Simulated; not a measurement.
Computed with DFT PBE, scalar-relativistic, plane waves, PAW. Cutoff 420 eV, Γ-centred meshes of about 0.25 Å⁻¹ or finer for metals and 0.3 Å⁻¹ for insulators (2π included), Gaussian smearing. No spin polarisation.

Relaxed structures of Zr2ScF3, with energies over the first row. Coordination counts F atoms around Sc and Zr (those within 1.25 times the shortest such distance or 1.15 times the sum of covalent radii; a plus sign parts nearer from farther groups; the shortest distance is added where it is long for a bond; a slash parts the counts of unlike sites).

```csv
#,form,sites,V (Å³/atom),coordination,ΔE (meV/atom)
1,P31m,"Zr 1a, 3c; Sc 2b; F 3c, 3c",18.1,"Zr 3, Sc 3",0
2,I4/mmm,"Zr 4e; Sc 2a; F 2b, 4e",16.7,"Zr 4 from 3.0 Å, Sc 2+4",213
```

A further structure, relaxed alike:

```cif
data_structure
_symmetry_space_group_name_H-M 'P3m1'
_symmetry_Int_Tables_number 156
_cell_length_a 3.4262
_cell_length_b 3.4262
_cell_length_c 10.9896
_cell_angle_alpha 90.000
_cell_angle_beta 90.000
_cell_angle_gamma 120.000
_cell_volume 111.72
loop_
_atom_site_label
_atom_site_type_symbol
_atom_site_symmetry_multiplicity
_atom_site_Wyckoff_symbol
_atom_site_fract_x
_atom_site_fract_y
_atom_site_fract_z
_atom_site_occupancy
Zr1 Zr 1 c 0.66667 0.33333 0.32498 1
Zr2 Zr 1 b 0.33333 0.66667 0.10986 1
Sc1 Sc 1 b 0.33333 0.66667 0.62453 1
F1 F 1 a 0.00000 0.00000 0.58780 1
F2 F 1 c 0.66667 0.33333 0.71767 1
F3 F 1 a 0.00000 0.00000 0.99716 1
```

Q: Where does it fall in the ranking, and at what energy?

A: It falls between rows 1 and 2, 91 meV/atom above row 1, with space group P3m1 (No. 156) and 18.6 Å³/atom. Counting F atoms around Sc and Zr, this cell has Zr 3/3+4 from 3.5 Å, Sc 3+3 and row 1 has Zr 3, Sc 3. Zr on its first site is surrounded by 3 Zr at 3.08 Å, 6 Zr at 3.43 Å and 3 F at 3.50 Å; Zr on its second site has 3 F at 2.33 Å and 3 Zr at 3.08 Å; around Sc lie 3 F at 2.02 Å and 3 F at 2.23 Å; F on its first site has 3 Sc at 2.02 Å, 3 F at 2.44 Å, 6 F at 3.43 Å and 3 Zr at 3.50 Å; 2 more sites not described.

No dispersion correction is applied, so the spacing and binding between layers, chains or molecules are poorly described (P31m, P3m1), and this can change margins and order among such cells. Trial moments fell under 0.15 μB along the way in P3m1 and I4/mmm; another start might hold them. With atoms moved at random, row 1 came back. Row 2 and the further cell had no clear such test and can be saddle points.

Wall-clock times, where recorded: PBE single point (2 runs, 6 atoms), 13 to 27 s each on one thread; PBE cell relaxation (3 runs, 6 to 12 atoms), 2.7 to 8.5 min each on one thread; PBE phonon run, 18 min on 3 threads. They ran on Intel Xeon 6975P-C (Granite Rapids). Launch command of the longest: `dft run input.yaml --threads 3 --pin off --max-ram 7680MiB --backend cpu --events-out ev --progress --plain --runs-dir out`. The times give a sense of scale, and aren't a controlled comparison. The hosts were shared, so the times are rough. The program was a development build.
